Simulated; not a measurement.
K₂LuAg: input and output

input.yaml

```yaml
crystal:
  lattice:
    - [5.138654, 4.080407, 0.0]
    - [5.138654, -4.080407, 0.0]
    - [0.0, 0.0, -6.182136]
  atoms:
    - { symbol: K, position: [0.6822, 0.9744, 0.76] }
    - { symbol: K, position: [0.3178, 0.0256, 0.26] }
    - { symbol: K, position: [0.9744, 0.6822, 0.24] }
    - { symbol: K, position: [0.0256, 0.3178, 0.74] }
    - { symbol: Ag, position: [0.5023, 0.5023, 0.0] }
    - { symbol: Ag, position: [0.4977, 0.4977, 0.5] }
    - { symbol: Lu, position: [0.237, 0.763, 0.75] }
    - { symbol: Lu, position: [0.763, 0.237, 0.25] }
  symmetry: { tolerance: 0.0003 }
kpoints:
  mp_grid: { grid: [2, 2, 2], shift: [0, 0, 0] }
magnetization:
  spin_polarized: false
scf:
  occupations: { method: fermi_dirac }
hamiltonian:
  pseudopotentials: { kind: paw }
  xc: pbe0
basis:
  ecutwfc: 420
  fft_grid_basis: typed
output:
  forces: true
  stress: true
  eigenvalues: true
  bader: true
  populations: true
  elf: true
  write_potential: true
  volumetric_format: npy
  dos:
    e_range: [-12, 8]
    de: 0.05
    projected: { site_lists: { Ag: [Ag], K: [K], Lu: [Lu] } }
    method: { smearing: { sigma: 0.1, scheme: gaussian } }
```

Output (shortened):

```
SCF iter   1: F=—  Δρ=5.82e-3  dr2=4.93e-1  reapply=6
SCF iter   2: F=—  Δρ=6.19e-3  dr2=6.66e-1  defer=4
SCF iter   3: F=—  Δρ=2.04e-3  dr2=1.44e-2  defer=1
SCF iter   4: F=—  Δρ=1.66e-3  dr2=1.33e-2
SCF iter   5: F=—  Δρ=1.10e-3  dr2=8.05e-3
SCF iter   6: F=—  Δρ=3.34e-4  dr2=9.49e-4
SCF iter   7: F=—  Δρ=2.44e-4  dr2=2.57e-4
SCF iter   8: F=—  Δρ=1.30e-4  dr2=6.97e-5
SCF iter   9: F=—  Δρ=4.68e-5  dr2=1.58e-5
SCF iter  10: F=—  Δρ=9.72e-6  dr2=3.53e-7
…
SCF iter  10: F=—  Δρ=5.86e-7  dr2=1.74e-9 (applied; sched 1.30e-12)  defer=3
SCF iter  11: F=—  Δρ=3.71e-7  dr2=7.02e-10 (applied; sched 1.00e-12)
SCF iter  12: F=-50795.4608 eV  Δρ=1.11e-7  dr2=7.90e-11 (applied; sched 1.00e-12)
hybrid outer 2: dexx = +4.449e-5 eV, tail = 8.84e-7 eV, Δε = 1.01e-2 eV (about 9.11e-4 eV left of the loop's levels), ΔF = 5.70e-3 eV/Å (tail 2.73e-3)
SCF iter   1: F=—  Δρ=2.47e-6  dr2=1.76e-8
SCF iter   2: F=—  Δρ=1.69e-6  dr2=7.86e-9  defer=1
SCF iter   3: F=—  Δρ=9.38e-7  dr2=1.96e-9  defer=2
SCF iter   4: F=—  Δρ=3.46e-7  dr2=4.67e-10 (applied; sched 1.12e-12)  defer=2
SCF iter   5: F=-50795.4608 eV  Δρ=2.37e-7  dr2=2.77e-10 (applied; sched 1.00e-12)
hybrid outer 3: dexx = +4.693e-8 eV, tail = 1.38e-9 eV, Δε = 2.48e-4 eV (about 3.28e-5 eV left of the loop's levels), ΔF = 6.71e-4 eV/Å (tail 1.83e-4)
Free energy (F): -50795.4608 eV
Frozen-core exchange: fock
Harris-Foulkes:  -50795.4608 eV  (|F-HF|=1.96e-10)
Internal energy: -50795.4370 eV  (E = F + TS)
E sigma→0 (E₀):  -50795.4489 eV
Entropy (-TS):   -0.0238 eV (-2.977 meV/atom)
Fermi energy:    8.2519 eV
--- Forces (eV/Å), atoms counted from 1 ---
  atom   1  K     -0.3678    -0.2338     0.1170
  atom   2  K      0.3678     0.2338     0.1170
  atom   3  K     -0.3678     0.2338    -0.1170
  atom   4  K      0.3678    -0.2338    -0.1170
  atom   5  Ag    -0.0084     0.0000     0.0000
  atom   6  Ag     0.0084     0.0000     0.0000
  atom   7  Lu     0.0000    -0.7165     0.0000
  atom   8  Lu     0.0000     0.7165     0.0000
--- Stress (GPa, compression-positive) ---
        5.8485       0.0000       0.0000
        0.0000       5.2143       0.0000
        0.0000       0.0000       8.0315
  P = ⅓ Tr σ = 6.3648 GPa (63.648 kbar)
--- Löwdin populations: 8 sites ---
  site symbol       q [e]
     0      K      8.6788
     1      K      8.6788
     2      K      8.6788
     3      K      8.6788
     4     Ag     19.0009
     5     Ag     19.0009
     6     Lu     25.3131
     7     Lu     25.3131
  spilling = 0.0053 (of n_electrons = 124.0000)
--- Bader charges: 8 sites ---
  site symbol  charge [e]  shift [e]
     0      K      0.5222     0.0000
     1      K      0.5222     0.0000
     2      K      0.5222     0.0000
     3      K      0.5222     0.0000
     4     Ag     -1.3158     0.0000
     5     Ag     -1.3159     0.0000
     6     Lu      0.2715     0.0000
     7     Lu      0.2715     0.0000
```

Origin: a known structure type with other elements, at an estimated volume, so it need not be a known compound. Caveats: the exchange threshold is loose for a stress; the SCF threshold is loose for a stress; hybrid functional on a coarse k mesh.

Time and hardware: the run behind this (8 atoms in its input) took 3.3 min of wall time on 2 threads (processor not recorded). The program was a development build.
